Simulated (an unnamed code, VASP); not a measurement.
# Two plane-wave programs on TiTe2

```
CELL_PARAMETERS angstrom
3.84943 0.00000 0.00000
-1.92471 3.33370 0.00000
0.00000 0.00000 32.00000
ATOMIC_POSITIONS crystal
Ti 0.00000 0.00000 0.50000
Te 0.33333 0.66667 0.55647
Te 0.33333 0.66667 0.44353
```

The cell was built by a generator and needn't be a form met in nature.

Alike in both runs: task single point; functional PBE; dispersion D3(BJ); k mesh 6 × 6 × 1; occupations gaussian, width 0.1 eV; no spin polarisation.

|  | VASP | unnamed code |
| --- | --- | --- |
| version | VASP 6.6.1 | unnamed code |
| potentials or method | VASP PAW PBE potentials, release 64 (Ti_sv, Te) | scalar-relativistic, plane waves, PAW |
| plane-wave cutoff (eV) | 520 | 420 |
| valence electrons in the cell | 24 | 44 |

|  | VASP | unnamed code | unnamed code less VASP |
| --- | --- | --- | --- |
| gap on the k mesh at the Fermi level (eV) | 0.33 | 0.33 | +0.001 |
| least direct gap on the mesh (eV) | 0.68 | 0.68 | +0.001 |
| rms of the force components (eV/Å) | 0.269 | 0.276 | +0.0066 |

Atom by atom the forces differ by 0.007 eV/Å (rms over components). The two sets of potentials don't hold the same shells in valence.

Caveats: spin-orbit coupling is left out, which moves the levels of the heavy elements. As with any semilocal functional, this PBE gap is likely too small.

Run times:

- unnamed code: 4.8 s of wall time on 1 thread of an AMD EPYC 9R14 (Zen 4), started by `dft run input.yaml --threads 1 --pin off --max-ram 3072MiB --backend cpu --events-out ev --progress --plain --runs-dir out`.

Each run was timed once on a shared host, so it is rough. A run may also have computed things that aren't shown. The unnamed code was a development build. These times show the scale of the cost.
